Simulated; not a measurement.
System: ZnO (zinc blende type), 2 atoms in the cell.

```
CELL_PARAMETERS angstrom
0.00000 2.31000 2.31000
2.31000 0.00000 2.31000
2.31000 2.31000 0.00000
ATOMIC_POSITIONS crystal
Zn 0.00000 0.00000 0.00000
O 0.25000 0.25000 0.25000
```

Theory: PBE, plane waves, PAW datasets (generated soft set 1).

Cutoff 420 eV; k-mesh 6×6×6 Γ-centred; Fermi–Dirac smearing of 0.02 eV; no spin polarisation.

(1) How large is the gap on this mesh, is it direct, and where do the band edges lie (fractions of the reciprocal vectors of this cell)?

(2) List the levels near the gap at (0.000, 0.000, 0.000), (0.000, 0.000, 0.167), (0.000, 0.167, 0.167), (0.000, 0.167, -0.500), in eV from the top of the valence band (v1 is the highest filled band, c1 the lowest empty one).

## Answers

(1) 0.63 eV, direct at (0.000, 0.000, 0.000).

(2) 
| k | v4 | v3 | v2 | v1 | c1 | c2 | c3 |
| --- | --- | --- | --- | --- | --- | --- | --- |
| (0.000, 0.000, 0.000) | -4.41 | 0.00 | 0.00 | 0.00 | 0.63 | 13.24 | 13.24 |
| (0.000, 0.000, 0.167) | -4.42 | -1.42 | -0.19 | -0.19 | 2.22 | 11.38 | 13.40 |
| (0.000, 0.167, 0.167) | -4.38 | -1.32 | -0.48 | -0.48 | 2.61 | 11.45 | 13.24 |
| (0.000, 0.167, -0.500) | -4.29 | -3.91 | -1.41 | -1.08 | 6.02 | 8.00 | 11.40 |

This cubic structure is a model: it isn't the usual form of the substance at ambient conditions, and such phases are metastable or hypothetical. The k-mesh is modest, so these values aren't fully converged in k. Semilocal functionals give gaps that mostly lie well below measured ones.
